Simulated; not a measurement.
input.yaml

```yaml
crystal:
  lattice:
    - [-1.5504257626, 1.5504257626, 1.5504257626]
    - [1.5504257626, -1.5504257626, 1.5504257626]
    - [1.5504257626, 1.5504257626, -1.5504257626]
  atoms:
    - { symbol: Os, position: [0.0, 0.0, 0.0] }
hamiltonian:
  xc: revpbe
  pseudopotentials:
    kind: paw
    paw:
      Os: "pseudopotentials/Os.paw"
basis:
  ecutwfc: 420
  fft_grid_basis: typed
kpoints:
  mp_grid: { grid: [23, 23, 23], shift: [0, 0, 0] }
magnetization:
  spin_polarized: false
scf:
  occupations: { method: fermi_dirac, width: 0.1 }
```

Terminal output

```
Engine: dft, x86_64-unknown-linux-gnu
Pseudopotentials: kind: paw
Pseudopotential: Os, paw, valence charge 16, recommended cutoff 420 eV (normal) 
Functional definition: revPBE
  parameter kappa = 1.245
  parameter beta = 0.06672455060314922
  exchange = pbe_x(kappa = kappa, mu = beta*pi^2/3)
  correlation = pbe_c(beta = beta)
Crystal: 1 atoms, lattice volume = 14.908 Å³
Basis set: ecut = 420 eV, 321 PW (Γ)
Bands: 12, of which v1, the nominal top of the filled ones, is band 8 counted from 1 (7 counted from 0)
Symmetry: 48 space group operations
Space group: Im-3m (ITA 229), of the structure as read, at distance tolerance 2.5e-5 Å
k-points: 364 of 12167
Non-local potential: Os, projectors of the file, l = 0: 3, l = 1: 2, l = 2: 2, l = 3: 1
PAW form: soft (Blöchl's): semilocal exchange-correlation on the pseudo side does not see the compensation charge
PAW frozen core: Os, regenerated for the run's functional, and the local potential with it (the file was generated under x = pbe(κ = 0.804, μ = 0.2195149727645171), c = pbe(β = 0.06672455060314922))
PAW one-centre angular grid: Os, 590 points (default); XC on 64 Gauss nodes
Initial density: superposition of atomic densities (neutral atoms: chi_scale 0, normalization atom), corrected by the library's trained network
Initial wavefunctions: pseudopotential atomic-orbital guess
Functional: x = revpbe(κ = 1.245, μ = 0.2195149727645171), c = pbe(β = 0.06672455060314922)
SCF iter   1: F=—  HF=-11393.063631 eV  |F-HF|=—  |Δ(HF+E_count)|=         —  Δρ=5.14e-3  dr2=1.70e-3  ethr=1.77e-3  ⟨swp⟩=5.0  Hψ=21889  notcnv=0
SCF iter   2: F=—  HF=-11393.063363 eV  |F-HF|=—  |Δ(HF+E_count)|=   2.67e-4  Δρ=2.36e-3  dr2=1.60e-4  ethr=1.06e-5  ⟨swp⟩=2.4  Hψ=9288  notcnv=0
SCF iter   3: F=—  HF=-11393.063639 eV  |F-HF|=—  |Δ(HF+E_count)|=   2.76e-4  Δρ=8.08e-4  dr2=1.72e-5  ethr=9.99e-7  ⟨swp⟩=2.0  Hψ=5834  notcnv=0
SCF iter   4: F=—  HF=-11393.063675 eV  |F-HF|=—  |Δ(HF+E_count)|=   3.60e-5  Δρ=3.71e-5  dr2=4.73e-8  ethr=1.08e-7  ⟨swp⟩=2.0  Hψ=5823  notcnv=0
iter 5 did not close the SCF: its close was put off for the readings that it lacked (scf_convergence_deferred on its scf_iter line)
SCF iter   5: F=-11393.063675 eV  HF=-11393.063675 eV  |F-HF|=6.91e-11  |Δ(HF+E_count)|=   7.04e-8  Δρ=1.92e-6  dr2=1.60e-10  ethr=2.96e-10  ⟨swp⟩=2.2  Hψ=6828  notcnv=0
SCF iter   6: F=-11393.063675 eV  HF=-11393.063675 eV  |F-HF|=1.82e-12  |Δ(HF+E_count)|=  9.64e-11  Δρ=1.85e-7  dr2=1.47e-12  ethr=1.00e-12  ⟨swp⟩=1.0  Hψ=12870  notcnv=0
SCF 1 converged in 6 iterations: F = -11393.063675 eV  dr2 = 1.47e-12
SCF converged after 6 iterations
Free energy (F): -11393.063675 eV
Harris-Foulkes:  -11393.063675 eV  (|F-HF|=1.82e-12)
Internal energy: -11393.014961 eV  (E = F + TS)
E sigma→0 (E₀):  -11393.039318 eV
Entropy (-TS):   -0.048714 eV (-48.714 meV/atom)
Fermi energy:    24.428455 eV
--- Per-component energies (eV) ---
  E_band       = -89.180381
  E_kinetic    = 561.828574
  E_local      = -846.967061  (includes V_loc(G=0)·N_el)
  E_nonlocal   = -2.743701
  E_hartree    = 345.319543
  E_xc         = -266.309540
  E_vxc        = -283.186040  (∫ρ·V_xc dr)
  E_paw        = -9020.954881  (= ΣΔE_a)
  E_vpaw       = -208.751203  (= ΣTr[D̂ρ^β])
  E_aug_tail   = -0.000075  (compensation charges beyond the density's cutoff)
  E_ewald      = -2163.170308
  E_core_change = -0.017512  (= ΣΔE_core)
  E_smearing   = -0.048714  (= −TS)
  E_closure    = 0.000000  (closes the sum)
  Σ components = -11393.063675   (vs F -11393.063675, Δ=0.00e0)
```

The run behind this needed 3.5 s of wall time on 2 threads (processor not recorded). The program was a development build.
